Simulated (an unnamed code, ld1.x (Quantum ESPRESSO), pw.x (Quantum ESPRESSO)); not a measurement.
**From atom to crystal: PAW potential for beryllium (Be)**

Be, PAW, made with ld1.x (Quantum ESPRESSO) 7.5 (PBE, scalar-relativistic). Core [He], reference 2s2 2p0. Waves: 2s (bound): rcut 1.90, rcutus 2.15 bohr; 2s channel at 0.25 Ry: rcut 1.90, rcutus 2.15 bohr; 2p (bound, empty): rcut 3.95, rcutus 4.50 bohr; 2p channel at 0.6 Ry: rcut 3.95, rcutus 4.50 bohr; 3d channel at -0.1 Ry: rcut 4.50, rcutus 5.00 bohr; 3d channel at 2.15 Ry: rcut 4.50, rcutus 5.00 bohr. Local part: all-electron potential smoothed inside 3.15 bohr (lloc = -1). Core correction: Bessel-smoothed model core, default radius (core density twice the valence density). Augmentation charge: BESSEL, radius 1.70 bohr.

Crystal test: diamond Be in pw.x 7.5, no spin, 9³ k-points, Fermi–Dirac smearing 0.01 Ry, cutoffs 40/320 Ry. The lattice is a test structure that the element need not adopt, and mesh and smearing are coarse.

pw.x input:

```
&control
  calculation='scf', prefix='x', pseudo_dir='./', outdir='./tmp', tstress=.true., disk_io='none'
/
&system
  ibrav=0, nat=2, ntyp=1, ecutwfc=40, ecutrho=320, nbnd=9,
  occupations='smearing', smearing='fd', degauss=0.01
/
&electrons
  conv_thr=1e-09, mixing_beta=0.4, electron_maxstep=70
/
ATOMIC_SPECIES
Be 1.0 Be.UPF
CELL_PARAMETERS angstrom
  0.00000000 2.45204605 2.45204605
  2.45204605 0.00000000 2.45204605
  2.45204605 2.45204605 0.00000000
ATOMIC_POSITIONS crystal
Be 0.0000 0.0000 0.0000
Be 0.2500 0.2500 0.2500
K_POINTS automatic
9 9 9 0 0 0
```

```bash
pw.x < Be.scf.in > Be.scf.out
```

Question: How does the run end?

Answer: Failed (cdiaghg: S matrix not positive definite). The largest radius (5.00 bohr) exceeds half the bond length (2.01 bohr), so the spheres overlap, which is one possible source of error among others. The log shows:

```
Message from routine setup:
     using ibrav=0 with symmetry is DISCOURAGED, use correct ibrav instead
     lattice parameter (alat)  =       6.5530  a.u.
     unit-cell volume          =     198.9814 (a.u.)^3
     number of electrons       =         4.00
     number of Kohn-Sham states=            9
     kinetic-energy cutoff     =      40.0000  Ry
     charge density cutoff     =     320.0000  Ry
     scf convergence threshold =      1.0E-09
     Exchange-correlation= SLA  PW   PBX  PBC
     number of k points=    35  Fermi-Dirac smearing, width (Ry)=  0.0100
     iteration #  1     ecut=    40.00 Ry     beta= 0.40
     Error in routine cdiaghg (29):
     S matrix not positive definite
```
